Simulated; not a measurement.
## NiPt$_{3}$ (P4/mmm) at 2 levels of theory

One geometry, relaxed with PBE; plane waves with PAW potentials, scalar-relativistic. Collinear spin, ending at 1.7 μB a primitive cell. Gaps are the least over mesh and band path; pressure is positive in compression.

```
CELL_PARAMETERS angstrom
2.76667 0.00000 0.00000
0.00000 2.76667 0.00000
0.00000 0.00000 7.59940
ATOMIC_POSITIONS crystal
Ni 0.00000 0.00000 0.50000
Pt 0.00000 0.00000 0.00000
Pt 0.50000 0.50000 0.27045
Pt 0.50000 0.50000 0.72955
```

| level | cutoff (eV) | k mesh | gap (eV) | pressure (GPa) | largest moment (μB) |
| --- | --- | --- | --- | --- | --- |
| PBE | 420 | 16×16×6 | 0 | 0.0 | 0.87 |

Question: What comes out on the same cell with PBEsol?

Answer:
```json
{"level": "PBEsol", "cutoff (eV)": "420", "k mesh": "16×16×6", "gap (eV)": "0", "pressure (GPa)": "-10.1", "largest moment (μB)": "0.84"}
```

Spin-orbit coupling matters for the bands of heavy elements and is left out.

The cell was found from a structure generator's guess, not taken from experiment.

Cost: 3 of the runs behind this (inputs of 4 atoms) took 86 s to 3.1 min of wall time each, on one thread of Intel Xeon 6975P-C (Granite Rapids). The hosts were shared with other jobs. The program was a development build.
